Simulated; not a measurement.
# Sc started on a Si site next to a N vacancy in β-Si3N4, 41 atoms, charge +2 (first site at 0.232, 0.406, 0.417 in fractions of the cell)

All numbers come from an electronic-structure code (PAW, plane waves, no spin–orbit coupling) at the single k point (¼, ¼, ¼) without its symmetry partners. The atoms were relaxed with PBEsol in a fixed cell; other functionals are single points on those atoms unless said otherwise. The valence top and gap of the host come from its small cell on a dense mesh, with the band extrema sought between the mesh points, lined up by the mean potential, PBEsol gap 4.19 eV, HSE06 gap 5.76 eV, r²SCAN gap 4.98 eV. The charge correction uses an assumed dielectric constant of 8.

Relaxed structure:

```
Si Sc N
1.0
     7.62472    0.00000    0.00000
    -3.81236    6.60320    0.00000
     0.00000    0.00000    8.73130
Si Sc N
17 1 23
Direct
  0.17695 0.76095 0.08225
  0.08057 0.80643 0.41672
  0.17707 0.76124 0.75130
  0.22800 0.39625 0.08145
  0.22796 0.39645 0.75181
  0.58937 0.81587 0.08198
  0.75494 0.94407 0.41684
  0.58953 0.81596 0.75174
  0.81336 0.22708 0.24000
  0.81334 0.22719 0.59342
  0.82046 0.22418 0.91675
  0.76626 0.58426 0.24046
  0.76640 0.58441 0.59297
  0.77050 0.58750 0.91676
  0.39615 0.17092 0.24806
  0.39595 0.17140 0.58517
  0.40141 0.16699 0.91668
  0.23807 0.46095 0.41605
  0.33091 0.65644 0.09366
  0.33105 0.65672 0.74092
  0.65782 0.32835 0.25648
  0.65773 0.32847 0.57703
  0.66266 0.32664 0.91676
  0.32680 0.02261 0.08473
  0.30569 0.02417 0.41672
  0.32653 0.02297 0.74852
  0.96687 0.29715 0.08218
  0.92892 0.22487 0.41678
  0.96676 0.29712 0.75132
  0.70308 0.66821 0.08151
  0.78415 0.72669 0.41680
  0.70318 0.66822 0.75204
  0.66465 0.96314 0.24358
  0.66449 0.96320 0.59001
  0.66089 0.96098 0.91690
  0.02845 0.67764 0.24757
  0.02871 0.67751 0.58581
  0.03138 0.69090 0.91675
  0.30903 0.33722 0.24537
  0.30900 0.33806 0.58754
  0.29496 0.32153 0.91661
```

Chemical potentials μ are those of reference phases of the elements at zero temperature by the same functional (the usual solids, diamond for C, grey Sn, and the molecules H2, N2, O2, F2, Cl2, Br2 and S8).

```tsv
functional	E(defect) − E(host) − Σ nμ + q·E_VBM (eV)	monopole (eV)	alignment (eV)	formation energy at E_F = VBM (eV)	moment (μB)	wall time, shared host
PBEsol	1.63	1.33	0.15	3.11	0 (no spin)	26 s on NVIDIA GB300 (relaxation)
HSE06	-0.17	1.33	0.25	1.41	0 (no spin)	12 s on NVIDIA GB300
r²SCAN	1.34	1.33	0.20	2.87	0 (no spin)	4.4 s on NVIDIA GB300
```

HSE06 one-electron levels near the gap (the ten most localised at most), from the host's valence top, not corrected for the charge's images:

| level (eV) | spin | filling | atoms sharing it | element of the atom with most weight |
| --- | --- | --- | --- | --- |
| 4.14 | both | 0.00 | 3.9 | Sc |
| 4.59 | both | 0.00 | 3.8 | Sc |
| 4.88 | both | 0.00 | 3.0 | Sc |
| 4.90 | both | 0.00 | 2.5 | Sc |
| 5.07 | both | 0.00 | 8.7 | Sc |
| 5.52 | both | 0.00 | 4.1 | Sc |
| 5.76 | both | 0.00 | 7.3 | Sc |

r²SCAN one-electron levels near the gap (the ten most localised at most), from the host's valence top, not corrected for the charge's images:

| level (eV) | spin | filling | atoms sharing it | element of the atom with most weight |
| --- | --- | --- | --- | --- |
| 3.16 | both | 0.00 | 3.1 | Sc |
| 3.54 | both | 0.00 | 2.6 | Sc |
| 3.79 | both | 0.00 | 2.0 | Sc |
| 3.85 | both | 0.00 | 3.0 | Sc |
| 4.13 | both | 0.00 | 10.4 | Sc |
| 4.57 | both | 0.00 | 3.5 | Sc |
| 4.85 | both | 0.00 | 7.7 | Sc |
| 5.20 | both | 0.00 | 22.1 | spread |

All elements are taken at their own reference at once; growth conditions shift these energies, within the limits that competing phases set.

One k point and a cell of this size can leave errors of several tenths of an eV in such numbers.
